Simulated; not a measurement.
Input

```yaml
crystal:
  lattice:
    - [2.9845786197, 0.0, 0.0]
    - [-1.4922893098, 2.5847209042, 0.0]
    - [0.0, 0.0, 9.3806729222]
  atoms:
    - { symbol: Ge, position: [1.0, 0.0, 1.0] }
    - { symbol: Ge, position: [1.0, 0.0, 0.5] }
    - { symbol: Ge, position: [0.3333333333, 0.6666666667, 0.25] }
    - { symbol: Ge, position: [0.6666666667, 0.3333333333, 0.75] }
hamiltonian:
  xc: r2scan
  pseudopotentials:
    kind: paw
    paw:
      Ge: "pseudopotentials/Ge.paw"
basis:
  ecutwfc: 500
  fft_grid_basis: typed
kpoints:
  mp_grid: { grid: [13, 13, 4], shift: [0, 0, 0] }
magnetization:
  spin_polarized: false
scf:
  occupations: { method: fermi_dirac, width: 0.1 }
  lower_state_search: "off"
output:
  stress: true
```

and its output:

```
Engine: dft, x86_64-unknown-linux-gnu
Pseudopotentials: kind: paw
Pseudopotential: Ge, paw, valence charge 14, recommended cutoff 500 eV (meta_gga) 
Functional definition: r2SCAN
  parameter k0 = 0.174
  parameter k1 = 0.065
  parameter a1 = 4.9479
  exchange = r2scan_x(k0 = k0, k1 = k1, a1 = a1)
  correlation = r2scan_c
Crystal: 4 atoms, lattice volume = 72.365 Å³
Basis set: ecut = 500 eV, 1883 PW (Γ), exchange–correlation on 96×96×288 points (64 copies of the dense FFT grid, shifted against one another)
Bands: 32, of which v1, the nominal top of the filled ones, is band 28 counted from 1 (27 counted from 0)
Symmetry: 24 space group operations
Space group: P63/mmc (ITA 194), of the structure as read, at distance tolerance 4.2e-5 Å
k-points: 63 of 676
Non-local potential: Ge, projectors of the file, l = 0: 2, l = 1: 2, l = 2: 3, l = 3: 1
PAW form: soft (Blöchl's): semilocal exchange-correlation on the pseudo side does not see the compensation charge
PAW frozen core: Ge, regenerated for the run's functional (the file was generated under x = pbe(κ = 0.804, μ = 0.2195149727645171), c = pbe(β = 0.06672455060314922))
PAW one-centre angular grid: Ge, 590 points (default); XC on 160 Gauss nodes
Initial density: superposition of atomic densities (neutral atoms: chi_scale 0, normalization atom), corrected by the library's trained network
Initial wavefunctions: pseudopotential atomic-orbital guess
Functional: x = r2scan, c = r2scan; τ floored in thin density (d = 2e-4 eV/Å³)
SCF iter   1: F=-17209.235889 eV  HF=-17209.225943 eV  |F-HF|=9.95e-3  |Δ(HF+E_count)|=         —  Δρ=6.99e-3  dr2=1.21e-2  dr2_τ=1.71e-3  ethr=1.77e-3  ⟨swp⟩=5.6  Hψ=16105  notcnv=0  defer=8
automatic band count: the SCF goes on with 36 bands, as 32 were too few: the levels above may hold too much charge
SCF iter   2: F=-17209.256150 eV  HF=-17209.253676 eV  |F-HF|=2.47e-3  |Δ(HF+E_count)|=   2.77e-2  Δρ=2.36e-3  dr2=2.11e-3  dr2_τ=3.92e-5  ethr=2.17e-5  ⟨swp⟩=2.0  Hψ=5206  notcnv=0  defer=86
SCF iter   3: F=-17209.256557 eV  HF=-17209.255314 eV  |F-HF|=1.24e-3  |Δ(HF+E_count)|=   1.64e-3  Δρ=1.57e-3  dr2=1.13e-3  dr2_τ=1.07e-5  ethr=3.77e-6  ⟨swp⟩=2.0  Hψ=2820  notcnv=0  defer=86
SCF iter   4: F=-17209.256917 eV  HF=-17209.256738 eV  |F-HF|=1.78e-4  |Δ(HF+E_count)|=   1.42e-3  Δρ=4.29e-4  dr2=1.36e-4  dr2_τ=7.47e-7  ethr=2.01e-6  ⟨swp⟩=2.0  Hψ=2936  notcnv=0  defer=86
SCF iter   5: F=-17209.256961 eV  HF=-17209.256955 eV  |F-HF|=6.17e-6  |Δ(HF+E_count)|=   2.17e-4  Δρ=8.46e-5  dr2=5.82e-6  dr2_τ=2.39e-8  ethr=2.44e-7  ⟨swp⟩=2.0  Hψ=2939  notcnv=0  defer=86
SCF iter   6: F=-17209.256962 eV  HF=-17209.256963 eV  |F-HF|=1.14e-6  |Δ(HF+E_count)|=   7.69e-6  Δρ=2.74e-5  dr2=6.11e-7  dr2_τ=6.73e-9  ethr=1.04e-8  ⟨swp⟩=2.0  Hψ=3949  notcnv=0  defer=86
SCF iter   7: F=-17209.256963 eV  HF=-17209.256963 eV  |F-HF|=2.20e-8  |Δ(HF+E_count)|=   4.11e-7  Δρ=9.64e-6  dr2=7.69e-8  dr2_τ=3.32e-10  ethr=1.79e-10  ⟨swp⟩=4.0  Hψ=7628  notcnv=0
SCF 1 converged in 7 iterations: F = -17209.256963 eV  dr2 = 7.69e-8
SCF converged after 7 iterations
Free energy (F): -17209.256963 eV
Harris-Foulkes:  -17209.256963 eV  (|F-HF|=2.20e-8)
Internal energy: -17209.195938 eV  (E = F + TS)
E sigma→0 (E₀):  -17209.226450 eV
Entropy (-TS):   -0.061024 eV (-15.256 meV/atom)
Fermi energy:    11.729790 eV
--- Per-component energies (eV) ---
  E_band       = -455.589803
  E_kinetic    = 441.396653
  E_local      = -8378.552626  (includes V_loc(G=0)·N_el)
  E_nonlocal   = 1665.807254
  E_hartree    = 3673.178834
  E_xc         = -276.889149
  E_vxc        = -273.939692  (∫ρ·V_xc dr)
  E_paw        = -8120.768224  (= ΣΔE_a)
  E_vpaw       = -1272.981241  (= ΣTr[D̂ρ^β])
  E_aug_tail   = 0.000070  (compensation charges beyond the density's cutoff)
  E_vtau       = 16.335511  (kinetic-family band-sum trace: ∫τ·v_τ [+ j·A + Jᵃ·Aᵃ] dr)
  E_ewald      = -6209.025685
  E_core_change = -4.343063  (= ΣΔE_core)
  E_smearing   = -0.061024  (= −TS)
  E_closure    = 0.000000  (closes the sum)
  Σ components = -17209.256963   (vs F -17209.256963, Δ=0.00e0)
--- Stress (GPa, compression-positive) ---
        2.485466      -0.000000       0.000000
        0.000000       2.485466       0.000000
        0.000000       0.000000       4.800440
  P = ⅓ Tr σ = 3.2571 GPa (32.571 kbar)
```

Command:

```sh
dft run input.yaml --threads 1 --pin off --max-ram 3584MiB --backend cpu --events-out ev --progress --plain --runs-dir out
```

On 1 thread of Intel(R) Xeon(R) Platinum 8259CL CPU @ 2.50GHz (Skylake/Cascade Lake) (shared host) this took about 31 s of wall time and 28 s of CPU time.
